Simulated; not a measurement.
Input and command of a calculation (plane waves; scalar-relativistic PAW potentials unless the input names others):

```yaml
crystal:
  lattice:
    - [3.7124469211, 0.0, 0.0]
    - [-1.8562234605, 3.2150733439, 0.0]
    - [0.0, 0.0, 2.7383554478]
  atoms:
    - { symbol: Mg, position: [0.0, 0.0, 0.0] }
    - { symbol: F, position: [0.3333333333, 0.6666666667, 0.5] }
    - { symbol: F, position: [0.6666666667, 0.3333333333, 0.5] }
basis:
  ecutwfc: 420
kpoints:
  mp_grid: { grid: [12, 12, 12] }
hamiltonian:
  xc: pbe
scf:
  occupations: { method: fermi_dirac, width: 0.3 }
  n_extra_bands: 0
  max_iter: 100
output:
  forces: true
  eigenvalues: true
  stress: true
```

```bash
dft run input.yaml --threads 1 --pin off --max-ram 2560MiB --backend cpu --events-out ev --progress --plain --runs-dir out
```

What is wrong with this input?

The program refuses it, because of too few bands (scf.n_extra_bands: not typed → 0). Also changed, but not at fault: scf.occupations: {"method": "gaussian", "width": 0.02} → {"method": "fermi_dirac", "width": 0.3}. With the sound run's settings it is accepted.

Abridged log:
```
Error: inconsistent input (scf.n_extra_bands, scf.occupations.method): n_bands = 12 leaves no empty band above the 12 bands per channel that the deck's 24 electrons occupy, and the occupations search for the Fermi level (a smearing at a finite width, or tetrahedra): a level found among occupied bands alone can fill a metal as an insulator; raise scf.n_extra_bands until at least 13 bands are solved (omitted, it auto-derives to 17) (see scf.n_extra_bands in the input reference)
```